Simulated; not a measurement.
**FePO4 — ⁵⁷Fe Mössbauer parameters**

Cell: a diffraction structure from the COD, its atoms then relaxed with PBE in this cell.

```cif
data_structure
_symmetry_space_group_name_H-M 'P 1'
_symmetry_Int_Tables_number 1
_cell_length_a 5.0270
_cell_length_b 5.0270
_cell_length_c 11.2340
_cell_angle_alpha 90.000
_cell_angle_beta 90.000
_cell_angle_gamma 120.000
_cell_volume 245.86
loop_
_atom_site_label
_atom_site_type_symbol
_atom_site_fract_x
_atom_site_fract_y
_atom_site_fract_z
_atom_site_occupancy
Fe1 Fe 0.45295 0.00000 0.33333 1
Fe2 Fe 0.00000 0.45295 0.66667 1
Fe3 Fe 0.54705 0.54705 0.00000 1
P4 P 0.45125 0.00000 0.83333 1
P5 P 0.00000 0.45125 0.16667 1
P6 P 0.54875 0.54875 0.50000 1
O7 O 0.41344 0.32428 0.39340 1
O8 O 0.67572 0.08916 0.72673 1
O9 O 0.91084 0.58656 0.06007 1
O10 O 0.32428 0.41344 0.60660 1
O11 O 0.08916 0.67572 0.27327 1
O12 O 0.58656 0.91084 0.93993 1
O13 O 0.40526 0.26990 0.87163 1
O14 O 0.73010 0.13536 0.20496 1
O15 O 0.86464 0.59474 0.53829 1
O16 O 0.26990 0.40526 0.12837 1
O17 O 0.13536 0.73010 0.79504 1
O18 O 0.59474 0.86464 0.46171 1
```

Atoms are numbered from 1 in the order listed; like atoms form one site, named after its first atom.

All values are calculated (DFT, PBE+U (U = 4.0 eV on Fe d), plane waves and PAW, scalar-relativistic, collinear spin, 420 eV cutoff, Γ-centred 6×6×2 k-points, Fermi–Dirac smearing 0.02 eV), not measured. Start moments as typed (μB): 5 5 -5 0 0 0 0 0 0 0 0 0 0 0 0 0 0 0 by atom. The program fits them to the shells of the files, so those used differ somewhat.

Isomer shifts (against α-Fe) follow from the electron density at the nucleus, δ = α(ρ − ρ₀), with α = -0.366 mm s⁻¹ a₀³ and ρ₀ = 14904.00 a₀⁻³ from a line fitted to 10 measured compounds at this level of theory (rms miss 0.11 mm/s). ΔE_Q = ½eQV_zz(1 + η²/3)^½ with Q = 0.160 b for the 14.4 keV state. B_c is the Fermi-contact field along the atom's own moment; orbital and dipolar fields are not included.

Problem. Where do the absorption lines lie when the magnetic splitting is averaged out (above the ordering temperature, with the gradients of this state)?

Solution. Fe1 (2 atoms a cell): δ = 0.28, |ΔE_Q| = 0.52 mm/s, a doublet at 0.02 and 0.54 mm/s; Fe3 (1 atom a cell): δ = 0.28, |ΔE_Q| = 0.52 mm/s, a doublet at 0.02 and 0.54 mm/s. Sites whose lines lie closer than the usual line width (about 0.25 mm/s) merge into common lines in a spectrum.

Problem. And the six lines of Fe3 from the contact field alone, leaving the quadrupole term aside?

Solution. With |B_c| = 31.8 T and nuclear moments 0.090604 and -0.15532 μN the lines lie at -4.84, -2.69, -0.53, 1.09, 3.25, 5.40 mm/s, in the ratio 3:2:1:1:2:3 for a powder. High-spin Fe(III) in oxides shows about 50 T, so a measured sextet would be far wider.

With these PAW files V_zz is typically within 2 to 3 % of all-electron values, but misses above 10 % occur on Fe. The magnetic order is the one that the run reached from its start moments, not necessarily the measured one. Semilocal functionals underestimate the core's spin polarisation, so contact fields of ionic iron come out too small in magnitude.

Time and hardware: the run behind this (18 atoms in its input) took 53 s of wall time on 4 threads of AMD EPYC 9R14 (Zen 4), with a peak memory of 1.5 GiB. Command: `dft run input.yaml --threads 4 --pin off --max-ram 8192MiB --backend cpu --events-out ev --progress --plain --runs-dir out`. The host was shared with other jobs. The program was a development build.
